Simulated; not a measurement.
## Polymorphs of Hf₃SnS₈

The calculation used an electronic-structure code, DFT PBE, scalar-relativistic, plane waves, PAW. All cells share a 420 eV cutoff and Γ-centred k meshes spaced at most about 0.3 Å⁻¹ (about 0.25 or finer for metals, 2π included). No spin polarisation.

The zero of energy is the elements' standard structures at the same level; no fitted shifts are applied. The references include grey tin.

Temperature and zero-point effects are left out. Only the structures computed here compete, so a lower one can exist. No dispersion correction is applied, so the spacing and binding between layers, chains or molecules are poorly described (P-3m1 at 26.6 Å³/atom, P3m1, P-3m1 at 26.9 Å³/atom), and this can change margins and order among such cells. Spin–orbit coupling, which can matter for Hf, is left out. Kohn–Sham gaps at this level usually fall short of measured ones. The zero gap of P-3m1 at 26.9 Å³/atom may come from the functional, which often closes small gaps. The reference form of S is held partly by dispersion forces, which this level lacks.

Invented guesses were relaxed alike, and ends that match in structure were merged. ΔE counts from the first row. Coordination counts S atoms around Hf and Sn (those within 1.25 times the shortest such distance or 1.15 times the sum of covalent radii). The ends were matched against large subsets of the Crystallography Open Database and the Materials Project, so a missing match doesn't prove that a structure is unreported.

| # | reached from | type and space group | atoms | Å³/atom | coordination | ΔE (meV/atom) | gap on mesh (eV) | in databases |
| --- | --- | --- | --- | --- | --- | --- | --- | --- |
| 1 | Hf and Sn ordered on cadmium iodide sites | P-3m1 (No. 164) | 12 | 26.6 | Hf 6, Sn 6 | 0 | 1.20 | no match |
| 2 | Sn/Hf ordered on a cell of SnS2 | P3m1 (No. 156) | 12 | 26.9 | Hf 6, Sn 6 | 0 | 1.21 | no match |
| 3 | Hf and Sn ordered on cadmium iodide sites | P-3m1 (No. 164) | 12 | 26.9 | Hf 6, Sn 6 | 44 | 0.00 | no match |

The first two are tied within the noise. The first: Space group P-3m1 (No. 164), trigonal, a = 3.664 Å, c = 27.472 Å. Hf on a site of symmetry 3m is surrounded by 6 S at 2.56 Å; Hf on a site of symmetry -3m has 6 S at 2.56 Å; Sn has 6 S at 2.59 Å; S on its first site is surrounded by 3 Sn at 2.59 Å; S on its second site has 3 Hf at 2.56 Å; 2 more sites not described. Its energy over the elements is −1.279 eV/atom. A negative formation energy is needed for stability but isn't enough: competing phases decide. An observed structure of this formula, if there is one, may be missing.

```xyz
12
Lattice="3.6639 0.0000 0.0000 -1.8320 3.1731 0.0000 0.0000 0.0000 27.4723" Properties=species:S:1:pos:R:3 pbc="T T T"
Hf    0.0000    0.0000    6.9146
Hf    0.0000    0.0000   13.7362
Hf    0.0000    0.0000   20.5577
Sn    0.0000    0.0000    0.0000
S     0.0000    2.1154    1.4912
S     0.0000    2.1154    8.3555
S     0.0000    2.1154   15.1770
S     0.0000    2.1154   21.9987
S     1.8320    1.0577    5.4736
S     1.8320    1.0577   12.2953
S     1.8320    1.0577   19.1169
S     1.8320    1.0577   25.9811
```

The second: Space group P3m1 (No. 156), trigonal, a = 3.664 Å, c = 27.754 Å. Hf on its first site is surrounded by 6 S at 2.56 Å; Hf on its second site has 6 S at 2.56 Å; around Sn lie 6 S at 2.59 Å; S on its first site is surrounded by 3 Hf at 2.56 Å; 8 more sites not described. Counting S atoms around Hf and Sn, the first and the second both have Hf 6, Sn 6. Cells relaxed within their symmetry can be saddle points.
